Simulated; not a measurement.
**HgS: how the settings move a single-point run**

Aim: see which settings change the result for HgS, by how much, and at what cost.

Computed with an electronic-structure code (reference: DFT, PBE, plane waves, PAW, unless a step's input says otherwise).

1 further run of the same task is left out (it didn't finish).

## Step 1: The structure to begin with

The structure is cubic, space group F-43m (No. 216). The conventional cell has a = 5.931 Å, b = 5.931 Å, c = 5.931 Å, α = 90.00°, β = 90.00°, γ = 90.00°. Around Hg (site symmetry -43m) lie 4 S at 2.57 Å. S (site symmetry -43m) has 4 Hg at 2.57 Å as nearest neighbours.

As a file:

```cif
data_structure
_symmetry_space_group_name_H-M 'P 1'
_symmetry_Int_Tables_number 1
_cell_length_a 4.1938
_cell_length_b 4.1938
_cell_length_c 4.1938
_cell_angle_alpha 60.000
_cell_angle_beta 60.000
_cell_angle_gamma 60.000
_cell_volume 52.15
loop_
_atom_site_label
_atom_site_type_symbol
_atom_site_fract_x
_atom_site_fract_y
_atom_site_fract_z
_atom_site_occupancy
Hg1 Hg 0.00000 0.00000 0.00000 1
S1 S 0.25000 0.25000 0.25000 1
```

## Step 2: Reference

input.yaml

```yaml
crystal:
  lattice:
    - [0.0, 2.9654361827, 2.9654361827]
    - [2.9654361827, 0.0, 2.9654361827]
    - [2.9654361827, 2.9654361827, 0.0]
  atoms:
    - { symbol: Hg, position: [0.0, 0.0, 0.0] }
    - { symbol: S, position: [0.25, 0.25, 0.25] }
kpoints:
  mp_grid: { grid: [6, 6, 6] }
hamiltonian:
  xc: pbe
  pseudopotentials: { paw: { folder: soft_1 } }
scf:
  occupations: { method: fermi_dirac, width: 0.02 }
  n_extra_bands: 4
output:
  forces: true
  stress: true
  eigenvalues: true
```

Command:

```bash
$ dft run input.yaml --threads 4 --pin off --max-ram 3686MiB --backend cpu --events-out ev --progress --plain --runs-dir out
```

Log:

```text
Warning: RAYON_NUM_THREADS=4 ignored (pool sized by the plan → 4); use --threads N
scf.n_extra_bands = 4 over 13 filled bands (N_el = 26.0): the run solves 17 bands
Engine: dft, aarch64-unknown-linux-gnu
Pseudopotentials: kind: paw
Pseudopotential: Hg, paw, valence charge 20, recommended cutoff 420 eV (normal), <dir>
Pseudopotential: S, paw, valence charge 6, recommended cutoff 420 eV (normal), <dir>
Functional definition: PBE
  parameter kappa = 0.804
  parameter beta = 0.06672455060314922
  exchange = pbe_x(kappa = kappa, mu = beta*pi^2/3)
  correlation = pbe_c(beta = beta)
Crystal: 2 atoms, lattice volume = 52.155 Å³
Basis set: ecut = 420 eV, 965 PW (Γ), exchange–correlation on 60×60×60 points (8 copies of the dense FFT grid, shifted against one another)
Bands: 17, of which v1, the nominal top of the filled ones, is band 13 counted from 1 (12 counted from 0)
Symmetry: 24 space group operations
Space group: F-43m (ITA 216), of the structure as read, at distance tolerance 3.7e-5 Å
k-points: 16 of 216 (time reversal used)
Non-local potential: Hg, projectors of the file, l = 0: 3, l = 1: 2, l = 2: 2, l = 3: 1
Non-local potential: S, projectors of the file, l = 0: 2, l = 1: 2, l = 2: 1
PAW form: soft (Blöchl's): semilocal exchange-correlation on the pseudo side does not see the compensation charge
PAW one-centre angular grid: Hg, 590 points (default); XC on 64 Gauss nodes
PAW one-centre angular grid: S, 110 points (default); XC on 64 Gauss nodes
Initial density: superposition of atomic densities (chi_scale 0.1, normalization cell, long waves kept (reshape's long-wave potential 0.00 eV rms))
Initial wavefunctions: pseudopotential atomic-orbital guess
Functional: x = pbe(κ = 0.804, μ = 0.2195149727645171), c = pbe(β = 0.06672455060314922)
SCF iter   1: F=—  HF=-14717.965414 eV  |F-HF|=—  |Δ(HF+E_count)|=         —  Δρ=2.34e-2  dr2=2.65e-1  ethr=3.10e-3  ⟨swp⟩=6.3  Hψ=1541  notcnv=0
preconditioner: auto → none  [insulator: Δε(μ)=1.123 eV  Ē_g=11.223 eV  σ=0.020 eV  W_gap=0.67  n_scr=14 (ndim 8)  ℏωp=21.8 eV  f_vac=0.108  D(μ)=0.31/eV (n_scr^D=0)  ε∞_Penn≈4.8]
SCF iter   2: F=—  HF=-14717.916520 eV  |F-HF|=—  |Δ(HF+E_count)|=   4.89e-2  Δρ=1.17e-2  dr2=3.70e-2  ethr=1.02e-3  ⟨swp⟩=3.0  Hψ=537  notcnv=0
SCF iter   3: F=—  HF=-14717.913779 eV  |F-HF|=—  |Δ(HF+E_count)|=   2.74e-3  Δρ=5.26e-3  dr2=9.27e-3  ethr=1.42e-4  ⟨swp⟩=3.3  Hψ=503  notcnv=0
SCF iter   4: F=—  HF=-14717.913593 eV  |F-HF|=—  |Δ(HF+E_count)|=   1.85e-4  Δρ=1.06e-3  dr2=5.67e-4  ethr=3.56e-5  ⟨swp⟩=2.4  Hψ=514  notcnv=0
SCF iter   5: F=—  HF=-14717.913409 eV  |F-HF|=—  |Δ(HF+E_count)|=   1.84e-4  Δρ=2.28e-4  dr2=9.47e-6  ethr=2.18e-6  ⟨swp⟩=2.9  Hψ=575  notcnv=0
SCF iter   6: F=—  HF=-14717.913406 eV  |F-HF|=—  |Δ(HF+E_count)|=   3.09e-6  Δρ=2.49e-5  dr2=2.24e-7  ethr=3.64e-8  ⟨swp⟩=2.0  Hψ=417  notcnv=0
SCF iter   7: F=-14717.913406 eV  HF=-14717.913406 eV  |F-HF|=6.87e-9  |Δ(HF+E_count)|=   4.77e-8  Δρ=4.78e-6  dr2=6.61e-9  ethr=3.85e-10  ⟨swp⟩=6.2  Hψ=1253  notcnv=0
SCF 1 converged in 7 iterations: F = -14717.913406 eV  dr2 = 6.61e-9
SCF converged after 7 iterations
Free energy (F): -14717.913406 eV
Harris-Foulkes:  -14717.913406 eV  (|F-HF|=6.87e-9)
Internal energy: -14717.913052 eV  (E = F + TS)
E sigma→0 (E₀):  -14717.913229 eV
Entropy (-TS):   -0.000354 eV (-0.177 meV/atom)
Fermi energy:    7.692693 eV
--- Per-component energies (eV) ---
  E_band       = -505.753882
  E_kinetic    = 679.423580
  E_local      = -3473.842595  (includes V_loc(G=0)·N_el)
  E_nonlocal   = 117.299481
  E_hartree    = 1482.938948
  E_xc         = -298.294188
  E_vxc        = -331.018953  (∫ρ·V_xc dr)
  E_paw        = -10565.095592  (= ΣΔE_a)
  E_vpaw       = -463.494244  (= ΣTr[D̂ρ^β])
  E_aug_tail   = 0.000505  (compensation charges beyond the density's cutoff)
  E_ewald      = -2660.343192
  E_smearing   = -0.000354  (= −TS)
  E_closure    = -0.000000  (closes the sum)
  Σ components = -14717.913406   (vs F -14717.913406, Δ=0.00e0)
--- Forces (eV/Å), atoms counted from 1 ---
  atom   1  Hg     0.00000000     0.00000000     0.00000000
  atom   2  S     -0.00000000     0.00000000    -0.00000000
  max |Σ_I F_I| component: 2.59e-16 eV/Å
--- Stress (GPa, compression-positive) ---
        1.692705       0.000000      -0.000000
        0.000000       1.692705       0.000000
       -0.000000       0.000000       1.692705
  P = ⅓ Tr σ = 1.6927 GPa (16.927 kbar)
--- Band table (eV; the first three rows and the last of 16) ---
  k-point 0: bands = ["-106.4771", "-54.8550", "-54.8550", "-54.8550", "-5.3022", "0.8288", "0.8288", "0.8288", "1.6611", "1.6611", "7.1774", "7.6788", "7.6788", "7.6788", "13.7428", "13.7428", "13.7428"]
  k-point 1: bands = ["-106.4771", "-54.8552", "-54.8550", "-54.8550", "-5.1822", "0.8864", "0.8864", "0.8881", "1.6591", "1.6591", "5.7450", "7.4420", "7.4420", "8.6931", "13.2287", "14.0603", "14.0603"]
  k-point 2: bands = ["-106.4771", "-54.8555", "-54.8551", "-54.8551", "-4.9330", "0.9837", "0.9837", "1.2459", "1.6879", "1.6879", "3.8751", "6.9939", "6.9939", "9.2137", "13.7125", "14.4220", "14.4220"]
  k-point 15: bands = ["-106.4771", "-54.8556", "-54.8554", "-54.8553", "-4.6390", "1.1080", "1.3025", "1.4699", "1.7099", "2.2867", "2.8089", "5.1841", "5.5010", "11.2397", "12.2978", "15.3430", "15.7329"]
```

Run time: 1 s. Hardware: 4 threads of Arm Neoverse N1, shared host; peak memory 0.3 GiB.

## Step 3: Changed: ecutrho_ratio 8

Edit input.yaml of step 2 so:

```diff
@@ -16,2 +16,3 @@
   n_extra_bands: 4
+  max_iter: 82
 output:
@@ -20 +21,3 @@
   eigenvalues: true
+basis:
+  ecutrho_ratio: 8
```

Command:

```bash
$ dft run input.yaml --threads 4 --pin off --max-ram 3686MiB --backend cpu --events-out ev --progress --plain --runs-dir out
```

Log:

```text
Warning: RAYON_NUM_THREADS=4 ignored (pool sized by the plan → 4); use --threads N
scf.n_extra_bands = 4 over 13 filled bands (N_el = 26.0): the run solves 17 bands
[... 9 set-up lines as earlier in the session ...]
Crystal: 2 atoms, lattice volume = 52.155 Å³
Basis set: ecut = 420 eV, 965 PW (Γ), exchange–correlation on 80×80×80 points (8 copies of the dense FFT grid, shifted against one another)
Bands: 17, of which v1, the nominal top of the filled ones, is band 13 counted from 1 (12 counted from 0)
[... 2 set-up lines as earlier in the session ...]
k-points: 16 of 216 (time reversal used)
[... 8 set-up lines as earlier in the session ...]
SCF iter   1: F=—  HF=-14717.965383 eV  |F-HF|=—  |Δ(HF+E_count)|=         —  Δρ=2.34e-2  dr2=2.65e-1  ethr=3.10e-3  ⟨swp⟩=6.3  Hψ=1541  notcnv=0
preconditioner: auto → none  [insulator: Δε(μ)=1.123 eV  Ē_g=11.223 eV  σ=0.020 eV  W_gap=0.67  n_scr=14 (ndim 8)  ℏωp=21.8 eV  f_vac=0.108  D(μ)=0.31/eV (n_scr^D=0)  ε∞_Penn≈4.8]
SCF iter   2: F=—  HF=-14717.916489 eV  |F-HF|=—  |Δ(HF+E_count)|=   4.89e-2  Δρ=1.17e-2  dr2=3.70e-2  ethr=1.02e-3  ⟨swp⟩=3.0  Hψ=537  notcnv=0
SCF iter   3: F=—  HF=-14717.913741 eV  |F-HF|=—  |Δ(HF+E_count)|=   2.75e-3  Δρ=5.26e-3  dr2=9.27e-3  ethr=1.42e-4  ⟨swp⟩=3.3  Hψ=503  notcnv=0
SCF iter   4: F=—  HF=-14717.913561 eV  |F-HF|=—  |Δ(HF+E_count)|=   1.80e-4  Δρ=1.06e-3  dr2=5.66e-4  ethr=3.57e-5  ⟨swp⟩=2.2  Hψ=507  notcnv=0
SCF iter   5: F=—  HF=-14717.913383 eV  |F-HF|=—  |Δ(HF+E_count)|=   1.78e-4  Δρ=2.28e-4  dr2=9.49e-6  ethr=2.18e-6  ⟨swp⟩=2.9  Hψ=578  notcnv=0
SCF iter   6: F=—  HF=-14717.913379 eV  |F-HF|=—  |Δ(HF+E_count)|=   4.27e-6  Δρ=2.52e-5  dr2=2.32e-7  ethr=3.65e-8  ⟨swp⟩=2.0  Hψ=417  notcnv=0
SCF iter   7: F=-14717.913379 eV  HF=-14717.913379 eV  |F-HF|=6.83e-9  |Δ(HF+E_count)|=   4.32e-8  Δρ=4.82e-6  dr2=6.77e-9  ethr=3.85e-10  ⟨swp⟩=6.2  Hψ=1260  notcnv=0
SCF 1 converged in 7 iterations: F = -14717.913379 eV  dr2 = 6.77e-9
SCF converged after 7 iterations
Free energy (F): -14717.913379 eV
Harris-Foulkes:  -14717.913379 eV  (|F-HF|=6.83e-9)
Internal energy: -14717.913025 eV  (E = F + TS)
E sigma→0 (E₀):  -14717.913202 eV
Entropy (-TS):   -0.000354 eV (-0.177 meV/atom)
Fermi energy:    7.692694 eV
--- Per-component energies (eV) ---
  E_band       = -505.753832
  E_kinetic    = 679.423574
  E_local      = -3473.841905  (includes V_loc(G=0)·N_el)
  E_nonlocal   = 117.299449
  E_hartree    = 1482.938871
  E_xc         = -298.294192
  E_vxc        = -331.018959  (∫ρ·V_xc dr)
  E_paw        = -10565.095569  (= ΣΔE_a)
  E_vpaw       = -463.494231  (= ΣTr[D̂ρ^β])
  E_aug_tail   = -0.000062  (compensation charges beyond the density's cutoff)
  E_ewald      = -2660.343192
  E_smearing   = -0.000354  (= −TS)
  E_closure    = 0.000000  (closes the sum)
  Σ components = -14717.913379   (vs F -14717.913379, Δ=0.00e0)
--- Forces (eV/Å), atoms counted from 1 ---
  atom   1  Hg     0.00000000     0.00000000     0.00000000
  atom   2  S     -0.00000000     0.00000000    -0.00000000
  max |Σ_I F_I| component: 2.59e-16 eV/Å
--- Stress (GPa, compression-positive) ---
        1.692723       0.000000      -0.000000
       -0.000000       1.692723       0.000000
       -0.000000       0.000000       1.692723
  P = ⅓ Tr σ = 1.6927 GPa (16.927 kbar)
--- Band table (eV; the first three rows and the last of 16) ---
  k-point 0: bands = ["-106.4771", "-54.8550", "-54.8550", "-54.8550", "-5.3022", "0.8288", "0.8288", "0.8288", "1.6611", "1.6611", "7.1774", "7.6788", "7.6788", "7.6788", "13.7428", "13.7428", "13.7428"]
  k-point 1: bands = ["-106.4771", "-54.8552", "-54.8550", "-54.8550", "-5.1822", "0.8864", "0.8864", "0.8881", "1.6591", "1.6591", "5.7450", "7.4420", "7.4420", "8.6931", "13.2287", "14.0603", "14.0603"]
  k-point 2: bands = ["-106.4771", "-54.8555", "-54.8551", "-54.8551", "-4.9330", "0.9837", "0.9837", "1.2460", "1.6879", "1.6879", "3.8751", "6.9939", "6.9939", "9.2137", "13.7125", "14.4220", "14.4220"]
  k-point 15: bands = ["-106.4771", "-54.8556", "-54.8554", "-54.8553", "-4.6390", "1.1080", "1.3025", "1.4699", "1.7099", "2.2867", "2.8089", "5.1841", "5.5010", "11.2397", "12.2978", "15.3430", "15.7329"]
```

Run time: 1.1 s. Hardware: 4 threads of Arm Neoverse N1, shared host; peak memory 0.33 GiB.

Changing the numerical grids hardly moves the energy: 0.0 meV/atom.

## Step 4: Changed: ecutwfc 750

Edit input.yaml of step 2 so:

```diff
@@ -20 +20,3 @@
   eigenvalues: true
+basis:
+  ecutwfc: 750
```

Command:

```bash
$ dft run input.yaml --threads 4 --pin off --max-ram 3686MiB --backend cpu --events-out ev --progress --plain --runs-dir out
```

Log:

```text
Warning: RAYON_NUM_THREADS=4 ignored (pool sized by the plan → 4); use --threads N
scf.n_extra_bands = 4 over 13 filled bands (N_el = 26.0): the run solves 17 bands
[... 9 set-up lines as earlier in the session ...]
Crystal: 2 atoms, lattice volume = 52.155 Å³
Basis set: ecut = 750 eV, 2421 PW (Γ), exchange–correlation on 80×80×80 points (8 copies of the dense FFT grid, shifted against one another)
Bands: 17, of which v1, the nominal top of the filled ones, is band 13 counted from 1 (12 counted from 0)
[... 2 set-up lines as earlier in the session ...]
k-points: 16 of 216 (time reversal used)
[... 8 set-up lines as earlier in the session ...]
SCF iter   1: F=—  HF=-14717.966705 eV  |F-HF|=—  |Δ(HF+E_count)|=         —  Δρ=2.34e-2  dr2=2.65e-1  ethr=3.10e-3  ⟨swp⟩=6.9  Hψ=1557  notcnv=0
preconditioner: auto → none  [insulator: Δε(μ)=1.123 eV  Ē_g=11.223 eV  σ=0.020 eV  W_gap=0.67  n_scr=14 (ndim 8)  ℏωp=21.8 eV  f_vac=0.110  D(μ)=0.31/eV (n_scr^D=0)  ε∞_Penn≈4.8]
SCF iter   2: F=—  HF=-14717.918738 eV  |F-HF|=—  |Δ(HF+E_count)|=   4.80e-2  Δρ=1.17e-2  dr2=3.71e-2  ethr=1.02e-3  ⟨swp⟩=3.0  Hψ=537  notcnv=0
SCF iter   3: F=—  HF=-14717.916092 eV  |F-HF|=—  |Δ(HF+E_count)|=   2.65e-3  Δρ=5.30e-3  dr2=9.19e-3  ethr=1.43e-4  ⟨swp⟩=3.2  Hψ=500  notcnv=0
SCF iter   4: F=—  HF=-14717.915990 eV  |F-HF|=—  |Δ(HF+E_count)|=   1.03e-4  Δρ=1.02e-3  dr2=5.26e-4  ethr=3.54e-5  ⟨swp⟩=2.4  Hψ=513  notcnv=0
SCF iter   5: F=—  HF=-14717.915827 eV  |F-HF|=—  |Δ(HF+E_count)|=   1.62e-4  Δρ=2.31e-4  dr2=9.63e-6  ethr=2.02e-6  ⟨swp⟩=2.6  Hψ=540  notcnv=0
SCF iter   6: F=—  HF=-14717.915820 eV  |F-HF|=—  |Δ(HF+E_count)|=   7.53e-6  Δρ=2.50e-5  dr2=2.11e-7  ethr=3.70e-8  ⟨swp⟩=2.0  Hψ=417  notcnv=0
SCF iter   7: F=-14717.915820 eV  HF=-14717.915820 eV  |F-HF|=6.81e-9  |Δ(HF+E_count)|=   6.17e-8  Δρ=4.99e-6  dr2=6.73e-9  ethr=3.85e-10  ⟨swp⟩=6.5  Hψ=1289  notcnv=0
SCF 1 converged in 7 iterations: F = -14717.915820 eV  dr2 = 6.73e-9
SCF converged after 7 iterations
Free energy (F): -14717.915820 eV
Harris-Foulkes:  -14717.915820 eV  (|F-HF|=6.81e-9)
Internal energy: -14717.915466 eV  (E = F + TS)
E sigma→0 (E₀):  -14717.915643 eV
Entropy (-TS):   -0.000354 eV (-0.177 meV/atom)
Fermi energy:    7.692346 eV
--- Per-component energies (eV) ---
  E_band       = -505.784055
  E_kinetic    = 679.559081
  E_local      = -3473.865507  (includes V_loc(G=0)·N_el)
  E_nonlocal   = 117.187582
  E_hartree    = 1482.943430
  E_xc         = -298.322702
  E_vxc        = -331.056638  (∫ρ·V_xc dr)
  E_paw        = -10565.074037  (= ΣΔE_a)
  E_vpaw       = -463.495363  (= ΣTr[D̂ρ^β])
  E_aug_tail   = -0.000123  (compensation charges beyond the density's cutoff)
  E_ewald      = -2660.343192
  E_smearing   = -0.000354  (= −TS)
  E_closure    = -0.000000  (closes the sum)
  Σ components = -14717.915820   (vs F -14717.915820, Δ=0.00e0)
--- Forces (eV/Å), atoms counted from 1 ---
  atom   1  Hg     0.00000000     0.00000000     0.00000000
  atom   2  S     -0.00000000     0.00000000     0.00000000
  max |Σ_I F_I| component: 2.59e-16 eV/Å
--- Stress (GPa, compression-positive) ---
        1.688171      -0.000000      -0.000000
        0.000000       1.688171       0.000000
       -0.000000       0.000000       1.688171
  P = ⅓ Tr σ = 1.6882 GPa (16.882 kbar)
--- Band table (eV; the first three rows and the last of 16) ---
  k-point 0: bands = ["-106.4819", "-54.8576", "-54.8576", "-54.8576", "-5.3024", "0.8285", "0.8285", "0.8285", "1.6607", "1.6607", "7.1774", "7.6785", "7.6785", "7.6785", "13.7416", "13.7416", "13.7416"]
  k-point 1: bands = ["-106.4819", "-54.8578", "-54.8576", "-54.8576", "-5.1824", "0.8861", "0.8861", "0.8878", "1.6587", "1.6587", "5.7449", "7.4416", "7.4416", "8.6930", "13.2280", "14.0593", "14.0593"]
  k-point 2: bands = ["-106.4819", "-54.8581", "-54.8577", "-54.8577", "-4.9332", "0.9834", "0.9834", "1.2457", "1.6876", "1.6876", "3.8749", "6.9936", "6.9936", "9.2137", "13.7121", "14.4210", "14.4210"]
  k-point 15: bands = ["-106.4819", "-54.8582", "-54.8580", "-54.8579", "-4.6392", "1.1077", "1.3022", "1.4696", "1.7095", "2.2863", "2.8088", "5.1839", "5.5007", "11.2395", "12.2973", "15.3424", "15.7321"]
```

Run time: 1.9 s. Hardware: 4 threads of Arm Neoverse N1, shared host; peak memory 0.38 GiB.

Changing the cutoff moves the energy by -1.2 meV/atom. More plane waves (750 against 420 eV) lower the energy, so the reference carries about that much basis error. Cost: 1.9 s against 1 s.

## Step 5: The same system, input altered

Edit input.yaml of step 2 so:

```diff
@@ -16,2 +16,4 @@
   n_extra_bands: 4
+  convergence: { dr2_threshold: 0.0001 }
+  max_iter: 52
 output:
```

Command:

```bash
$ dft run input.yaml --threads 4 --pin off --max-ram 3686MiB --backend cpu --events-out ev --progress --plain --runs-dir out
```

Log:

```text
Warning: scf.convergence.dr2_threshold = 1e-4 eV is looser than this run's default, which is 1e-7 eV or tighter. The error in the forces grows as the threshold's square root, so leave the key out unless less accurate forces are enough
Warning: output.stress: scf.convergence.dr2_threshold = 1e-4 eV is looser than the 2e-10 eV advised for a printed stress (1e-10 eV for each atom of the cell: 2). What an SCF threshold leaves in a stress goes as its square root, and in the free energy as the threshold itself, and one threshold admits the most on a small cell: of the crystals measured, under no hybrid functional and no lock of the moments, on runs that ended without the residual-converged pass, on stresses that held no estimate of that error, the worst erred by over 100 MPa in a component at 1e-7 eV an atom and by under 5 at 1e-10. Set scf.convergence.dr2_threshold to 2e-10 eV or tighter. The threshold is an SCF's pass mark: one that does not reach it within its budget of iterations ends unconverged, or closes short of it on a stop that the run arms, and scf.convergence.dr2_threshold's page says what that costs each kind of run
Warning: RAYON_NUM_THREADS=4 ignored (pool sized by the plan → 4); use --threads N
scf.n_extra_bands = 4 over 13 filled bands (N_el = 26.0): the run solves 17 bands
[... 9 set-up lines as earlier in the session ...]
Crystal: 2 atoms, lattice volume = 52.155 Å³
Basis set: ecut = 420 eV, 965 PW (Γ), exchange–correlation on 60×60×60 points (8 copies of the dense FFT grid, shifted against one another)
Bands: 17, of which v1, the nominal top of the filled ones, is band 13 counted from 1 (12 counted from 0)
[... 2 set-up lines as earlier in the session ...]
k-points: 16 of 216 (time reversal used)
[... 8 set-up lines as earlier in the session ...]
SCF iter   1: F=—  HF=-14717.965414 eV  |F-HF|=—  |Δ(HF+E_count)|=         —  Δρ=2.34e-2  dr2=2.65e-1  ethr=3.10e-3  ⟨swp⟩=6.3  Hψ=1541  notcnv=0
preconditioner: auto → none  [insulator: Δε(μ)=1.123 eV  Ē_g=11.223 eV  σ=0.020 eV  W_gap=0.67  n_scr=14 (ndim 8)  ℏωp=21.8 eV  f_vac=0.108  D(μ)=0.31/eV (n_scr^D=0)  ε∞_Penn≈4.8]
SCF iter   2: F=—  HF=-14717.916520 eV  |F-HF|=—  |Δ(HF+E_count)|=   4.89e-2  Δρ=1.17e-2  dr2=3.70e-2  ethr=1.02e-3  ⟨swp⟩=3.0  Hψ=537  notcnv=0
SCF iter   3: F=—  HF=-14717.913777 eV  |F-HF|=—  |Δ(HF+E_count)|=   2.74e-3  Δρ=5.26e-3  dr2=9.27e-3  ethr=1.42e-4  ⟨swp⟩=3.3  Hψ=503  notcnv=0
SCF iter   4: F=—  HF=-14717.913586 eV  |F-HF|=—  |Δ(HF+E_count)|=   1.91e-4  Δρ=1.06e-3  dr2=5.66e-4  ethr=3.56e-5  ⟨swp⟩=2.2  Hψ=507  notcnv=0
SCF iter   5: F=—  HF=-14717.913402 eV  |F-HF|=—  |Δ(HF+E_count)|=   1.84e-4  Δρ=2.28e-4  dr2=9.49e-6  ethr=2.18e-6  ⟨swp⟩=2.8  Hψ=573  notcnv=0
SCF iter   6: F=-14717.913406 eV  HF=-14717.913406 eV  |F-HF|=2.54e-8  |Δ(HF+E_count)|=   3.57e-6  Δρ=2.53e-5  dr2=2.36e-7  ethr=3.65e-8  ⟨swp⟩=6.2  Hψ=1209  notcnv=0
SCF 1 converged in 6 iterations: F = -14717.913406 eV  dr2 = 2.36e-7
SCF converged after 6 iterations
Free energy (F): -14717.913406 eV
Harris-Foulkes:  -14717.913406 eV  (|F-HF|=2.54e-8)
Internal energy: -14717.913052 eV  (E = F + TS)
E sigma→0 (E₀):  -14717.913229 eV
Entropy (-TS):   -0.000354 eV (-0.177 meV/atom)
Fermi energy:    7.692767 eV
--- Per-component energies (eV) ---
  E_band       = -505.747036
  E_kinetic    = 679.421548
  E_local      = -3473.827124  (includes V_loc(G=0)·N_el)
  E_nonlocal   = 117.296047
  E_hartree    = 1482.926405
  E_xc         = -298.294189
  E_vxc        = -331.019017  (∫ρ·V_xc dr)
  E_paw        = -10565.093052  (= ΣΔE_a)
  E_vpaw       = -463.493864  (= ΣTr[D̂ρ^β])
  E_aug_tail   = 0.000505  (compensation charges beyond the density's cutoff)
  E_ewald      = -2660.343192
  E_smearing   = -0.000354  (= −TS)
  E_closure    = -0.000000  (closes the sum)
  Σ components = -14717.913406   (vs F -14717.913406, Δ=0.00e0)
--- Forces (eV/Å), atoms counted from 1 ---
  atom   1  Hg     0.00000000     0.00000000    -0.00000000
  atom   2  S     -0.00000000     0.00000000     0.00000000
  max |Σ_I F_I| component: 3.33e-16 eV/Å
--- Stress (GPa, compression-positive) ---
        1.692522       0.000000      -0.000000
       -0.000000       1.692522       0.000000
       -0.000000       0.000000       1.692522
  P = ⅓ Tr σ = 1.6925 GPa (16.925 kbar)
--- Band table (eV; the first three rows and the last of 16) ---
  k-point 0: bands = ["-106.4765", "-54.8545", "-54.8545", "-54.8545", "-5.3022", "0.8290", "0.8290", "0.8290", "1.6614", "1.6614", "7.1774", "7.6789", "7.6789", "7.6789", "13.7428", "13.7428", "13.7428"]
  k-point 1: bands = ["-106.4765", "-54.8547", "-54.8545", "-54.8545", "-5.1822", "0.8866", "0.8866", "0.8883", "1.6594", "1.6594", "5.7451", "7.4420", "7.4420", "8.6931", "13.2286", "14.0603", "14.0603"]
  k-point 2: bands = ["-106.4765", "-54.8550", "-54.8546", "-54.8546", "-4.9330", "0.9839", "0.9839", "1.2461", "1.6882", "1.6882", "3.8752", "6.9940", "6.9940", "9.2137", "13.7124", "14.4220", "14.4220"]
  k-point 15: bands = ["-106.4765", "-54.8551", "-54.8549", "-54.8548", "-4.6390", "1.1082", "1.3028", "1.4701", "1.7102", "2.2870", "2.8089", "5.1841", "5.5010", "11.2397", "12.2977", "15.3430", "15.7327"]
```

Wall time 1 s (4 threads of Arm Neoverse N1, shared host); peak memory 0.3 GiB.

## Step 6: Checking the result

The run converged and reported no error, with warnings (force scf threshold loose, stress scf threshold loose). Its log warns: «scf.convergence.dr2_threshold = 1e-4 eV is looser than this run's default, which is 1e-7 eV or tighter. The error in the forces grows as the threshold's square root ...»

The threshold asked is loose, but the program put off the close and ended at dr2 = 2.4e-7, so little accuracy was lost here.

The way back: delete scf.convergence.dr2_threshold (the default then holds).

Same state: the changed convergence setting leaves the energy within 0.5 meV/atom. Cost: 6 SCF cycles against 7.

[end of part 1 of 2]
